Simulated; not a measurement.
## Ta, simple cubic: geometry optimisation

All numbers below come from DFT, revPBE, plane waves (420 eV) with PAW, scalar-relativistic. The PAW files were generated under PBE, with cores re-solved for the functional.

k-point mesh 12×12×12, Fermi-Dirac smearing 0.1 eV, no spin polarisation. Cell and atoms relax.

Starting structure:

```yaml
crystal:
  lattice:
    - [2.6919965271, 0.0, 0.0]
    - [0.0, 2.6919965271, 0.0]
    - [0.0, 0.0, 2.6919965271]
  atoms:
    - { symbol: Ta, position: [0.0, 0.0, 0.0] }
hamiltonian:
  xc: revpbe
  pseudopotentials:
    kind: paw
    paw:
      Ta: "pseudopotentials/Ta.paw"
basis:
  ecutwfc: 420
  fft_grid_basis: typed
kpoints:
  mp_grid: { grid: [12, 12, 12], shift: [0, 0, 0] }
magnetization:
  spin_polarized: false
scf:
  occupations: { method: fermi_dirac, width: 0.1 }
relax:
  max_steps: 60
  f_tol: 0.01
  cell: {}
```

What cell does the relaxation end in?

Pm-3m with a = 2.755 Å; 20.91 Å³ per atom against 19.51 at the start (7.2 %).

How much energy does the relaxation gain?

46.1 meV per atom.

The revPBE relaxation behind this needed 2.5 s (wall time) on 2 threads of Intel Xeon Platinum 8488C (Sapphire Rapids). The host was shared, and the program was a development build.
